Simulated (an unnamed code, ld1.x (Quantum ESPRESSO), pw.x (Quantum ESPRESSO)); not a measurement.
Equation-of-state test of one PAW potential (beryllium (Be))

```
Element                 : Be (Z = 4)
Generator               : ld1.x (Quantum ESPRESSO) 7.5
Type                    : PAW
Functional              : PBEsol
Relativity              : scalar-relativistic
Frozen core             : [He]
Valence charge          : 2
Reference configuration : 2s1.75 2p0.25
Partial waves           : 2s (bound): rcut 2.00, rcutus 2.40 bohr; 2s channel at 0.65 Ry: rcut 2.00, rcutus 2.40 bohr; 2p (bound): rcut 2.20, rcutus 3.00 bohr; 2p channel at 1.95 Ry: rcut 2.20, rcutus 3.00 bohr; 3d channel at 0.05 Ry: rcut 2.15, rcutus 2.75 bohr; 3d channel at 1.1 Ry: rcut 2.15, rcutus 2.75 bohr
Local potential         : all-electron potential smoothed inside 1.90 bohr (lloc = -2)
Core correction         : Bessel-smoothed model core inside 2.90 bohr
Augmentation charge     : PSQ, radius 2.15 bohr
```

Crystal test: bcc Be in pw.x 7.5, no spin, 18³ k-points, Fermi–Dirac smearing 0.01 Ry, cutoffs 40/320 Ry. The reference is all-electron LAPW (unnamed code) with the same functional, mesh and smearing; V0 and B0 come from Birch–Murnaghan fits to the pressures at five volumes. Errors are pseudo minus all-electron; Δ is the rms difference of the E(V) curves that follow from these fits, minima aligned, over ±6 % about the mean V0. Mesh and smearing are coarse, so the numbers serve the comparison and aren't converged zero-temperature values; the lattice is a test structure that the element need not adopt.

```
V (Å³/atom)  P all-electron (GPa)  P pseudo (GPa)
      7.360                  6.91           10.35
      7.553                  3.26            7.27
      7.747                  0.00            4.55
      7.941                 -2.92            2.11
      8.134                 -5.53           -0.09
```

All-electron: a0 = 2.493 Å (V0 = 7.75 Å³/atom), B0 = 123.4 GPa.

Pseudopotential: mean pressure error (GPa): +4.49; a0 (Å): 2.533; a0 error (%): +1.60; B0 error (%): -29.3; Δ (meV/atom): 8.7. The largest radius (3.00 bohr) exceeds half the bond length (2.04 bohr), so the spheres overlap, which is one possible source of error among others. This is a poor potential for the solid.

At the middle volume, how do free energy and pressure move when the wave cutoff is lowered (ecutrho held at 320 Ry)?

| cutoff (Ry) | shift of F (meV/atom) | shift of P (GPa) |
| --- | --- | --- |
| 18 | +29.2 | +0.91 |
| 24 | +11.0 | -0.86 |
| 32 | +2.6 | +0.14 |

The run at the middle volume (195 k-points, 6 iterations) took about 6.6 s on one core of a shared host (Neoverse-V1, 32 threads, 247 GiB, load 18).
